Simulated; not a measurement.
Theory: DFT PBE, scalar-relativistic, plane waves, PAW. All cells share a 420 eV cutoff and Γ-centred k meshes spaced at most about 0.3 Å⁻¹ (2π included). No spin polarisation.

These are static total energies at zero pressure.

Two relaxed structures of Pd₂PtS₆:

A.

```cif
data_structure
_symmetry_space_group_name_H-M 'R-3:H'
_symmetry_Int_Tables_number 148
_cell_length_a 6.1713
_cell_length_b 6.1713
_cell_length_c 18.8540
_cell_angle_alpha 90.000
_cell_angle_beta 90.000
_cell_angle_gamma 120.000
_cell_volume 621.86
loop_
_atom_site_label
_atom_site_type_symbol
_atom_site_symmetry_multiplicity
_atom_site_Wyckoff_symbol
_atom_site_fract_x
_atom_site_fract_y
_atom_site_fract_z
_atom_site_occupancy
Pd1 Pd 6 c 0.33333 0.66667 0.00002 1
Pt1 Pt 3 a 0.00000 0.00000 0.00000 1
S1 S 18 f 0.33308 0.33302 0.06553 1
```

B.

```cif
data_structure
_symmetry_space_group_name_H-M 'P-31m'
_symmetry_Int_Tables_number 162
_cell_length_a 6.1705
_cell_length_b 6.1705
_cell_length_c 6.2731
_cell_angle_alpha 90.000
_cell_angle_beta 90.000
_cell_angle_gamma 120.000
_cell_volume 206.85
loop_
_atom_site_label
_atom_site_type_symbol
_atom_site_symmetry_multiplicity
_atom_site_Wyckoff_symbol
_atom_site_fract_x
_atom_site_fract_y
_atom_site_fract_z
_atom_site_occupancy
Pd1 Pd 2 c 0.66667 0.33333 0.00000 1
Pt1 Pt 1 a 0.00000 0.00000 0.00000 1
S1 S 6 k 0.66688 0.66688 0.19700 1
```

Question: Which arrangement of the elements on these sites is preferred, and by what margin?

Answer: They are level within the accuracy (under 1 meV/atom apart). The two share one framework of sites and differ in which element sits where. A has Pd and Pt ordered on cadmium iodide sites, space group R-3 (No. 148), 23.0 Å³/atom and a gap of 1.03 eV on its mesh; B has Pd and Pt ordered on cadmium iodide sites, space group P-31m (No. 162), 23.0 Å³/atom and a gap of 1.00 eV. Counting S atoms around Pd and Pt (those within 1.25 times the shortest such distance or 1.15 times the sum of covalent radii), A and B both have Pd 6, Pt 6. In A, around Pd lie 6 S at 2.40 Å; Pt has 6 S at 2.40 Å; S has 1 Pt at 2.40 Å and 2 Pd at 2.40 Å. In B, Pd is surrounded by 6 S at 2.40 Å; around Pt lie 6 S at 2.40 Å; around S lie 1 Pt at 2.40 Å and 2 Pd at 2.40 Å. Both come from invented guesses. Shaken at random and relaxed again, A came back. Shaken at random and relaxed again, B came back.

No dispersion correction is applied, so the spacing and binding between layers, chains or molecules are poorly described (R-3, P-31m), and this can change margins and order among such cells. These runs have no spin–orbit coupling, which can matter for Pt. Kohn–Sham gaps at this level usually fall short of measured ones.
